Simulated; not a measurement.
**Structure optimisation: germanium, omega (AlB2-type)**

The calculation used DFT, RPBE, plane waves (420 eV) with PAW, scalar-relativistic. (PAW data from PBE, frozen cores regenerated.)

k-point mesh 8×8×11, Fermi-Dirac smearing 0.1 eV, no spin polarisation. Cell and atoms relax.

Starting structure:

```
Ge
1.0
     4.77273    0.00000    0.00000
    -2.38636    4.13331    0.00000
     0.00000    0.00000    2.92568
Ge
3
Direct
  0.00000 0.00000 0.00000
  0.33333 0.66667 0.50000
  0.66667 0.33333 0.50000
```

**Question.** The pressure at the start is 2.6 GPa. By how much does the volume change?

**Answer.** From 19.24 to 19.87 Å³ per atom, 3.3 %. The final cell has a = 4.947 Å, c = 2.812 Å (c/a = 0.568).

**Question.** How much energy does the relaxation gain?

**Answer.** 22.5 meV per atom.

Path of the relaxation (the plane waves are chosen anew near the end, which can shift the energy a little):

| step | E − E(final) (meV/atom) | V (Å³/atom) | P (GPa) | max force (eV/Å) |
| --- | --- | --- | --- | --- |
| 0 | 22.48 | 19.238 | 2.61 | 0.000 |
| 1 | 6.06 | 20.213 | -0.75 | 0.000 |
| 2 | 1.25 | 20.192 | -0.93 | 0.000 |
| 3 | 0.27 | 19.926 | -0.19 | 0.000 |
| 4 | 0.19 | 19.861 | 0.02 | 0.000 |
| 5 | 0.19 | 19.866 | 0.00 | 0.000 |
| 6 | 0.00 | 19.866 | 0.02 | 0.000 |

Cost: the RPBE relaxation behind this (3 atoms in its input) took 18 s on 2 threads (processor not recorded). The program was a development build.
